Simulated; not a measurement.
# Relaxing NiSn₃

Theory: DFT PBE, scalar-relativistic, plane waves, PAW. Cutoff 420 eV, Γ-centred k mesh, Gaussian smearing, no spin polarisation in the final step.

The start puts NiSn₃ on the Li3N structure type (P6/mmm, No. 191), with Ni in place of N, Sn in place of Li, at a guessed volume.

```yaml
crystal:
  lattice:
    - [4.63379, 0.00000, 0.00000]
    - [-2.31690, 4.01298, 0.00000]
    - [0.00000, 0.00000, 4.89049]
  atoms:
    - { symbol: Ni, position: [0.00000, 0.00000, 0.00000] }
    - { symbol: Sn, position: [0.00000, 0.00000, 0.50000] }
    - { symbol: Sn, position: [0.33333, 0.66667, 0.00000] }
    - { symbol: Sn, position: [0.66667, 0.33333, 0.00000] }
```

Cell and atoms relax at zero pressure; the relaxation can't lower the symmetry of the start. After a coarse first stage the cell is made exact in the group found at 0.06 Å.

Formation energies are uncorrected and refer to the elements' standard structures at the same level.

Question: What does it relax into?

Answer: It keeps P6/mmm (No. 191). The result has the Li3N structure. Conventional cell: a = 5.078 Å, c = 4.877 Å. Ni is coordinated by 2 Sn at 2.44 Å and 6 Sn at 2.93 Å; around Sn on Wyckoff site b (1 atom of the primitive cell) lie 2 Ni at 2.44 Å; Sn on Wyckoff site c (2 atoms of the primitive cell) is coordinated by 3 Ni at 2.93 Å and 3 Sn at 2.93 Å.

Space group P6/mmm (No. 191). a = 5.078 Å, b = 5.078 Å, c = 4.877 Å, α = 90.00°, β = 90.00°, γ = 120.00°
```json
{"atom": "Ni", "site": "1a", "symmetry": "6/mmm", "x": "0.0000", "y": "0.0000", "z": "0.0000"}
{"atom": "Sn", "site": "1b", "symmetry": "6/mmm", "x": "0.0000", "y": "0.0000", "z": "0.5000"}
{"atom": "Sn", "site": "2c", "symmetry": "-6m2", "x": "0.3333", "y": "0.6667", "z": "0.0000"}
```

Question: What are its volume, energy, density and gap?

Answer: The volume per atom is 27.23 Å³, the density is 6.32 g/cm³ and the energy over the elements is 0.25 eV/atom. The gap on the 12×12×10 mesh is 0 eV (a metal).

The final run used a 12×12×10 mesh on its 4-atom cell and 0.10 eV smearing. For metals, differences of a few meV/atom aren't resolved. A structure relaxed within its symmetry needn't be a true minimum.

Cost: 3 runs of about 2 core-minutes in all, on Arm Neoverse V2 (shared hosts).